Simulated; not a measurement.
```yaml
crystal:
  lattice:
    - [2.74, 0.0, 0.0]
    - [-1.37, 2.3729096064, 0.0]
    - [0.0, 0.0, 4.32646]
  atoms:
    - { symbol: Os, position: [0.3333333333, 0.6666666667, 0.75] }
    - { symbol: Os, position: [0.6666666667, 0.3333333333, 0.25] }
basis:
  ecutwfc: 420
  ecutrho_ratio: 4
kpoints:
  mp_grid: { grid: [18, 18, 10] }
hamiltonian:
  xc: pbe
scf:
  occupations: { method: gaussian, width: 0.05 }
output:
  forces: true
  stress: true
  eigenvalues: true
relax:
  f_tol: 0.01
  max_steps: 60
  cell: { stress_tol: 0.15 }
```

Question: What does this input ask for?

Answer: It asks for a full relaxation of cell and atoms of Os with PBE (scalar-relativistic), a cutoff of 420 eV (density cutoff 4 times that), a Γ-centred 18×18×10 mesh and Gaussian smearing of 0.05 eV, without spin polarisation. Stop at forces under 0.01 eV/Å and stress under 0.15 GPa, or after 60 steps. Forces, stress and eigenvalues are wanted.

Question: How large is the problem?

Answer: 32 valence electrons, 573 plane waves at Γ (in the final cell), 24 symmetry operations and 222 irreducible k-points; it took 32 SCF iterations in all.

Timing: a run of the PBE cell relaxation behind this (2 atoms in its input) needed 12 s (wall time) on 2 threads (processor not recorded). The program was a development build.
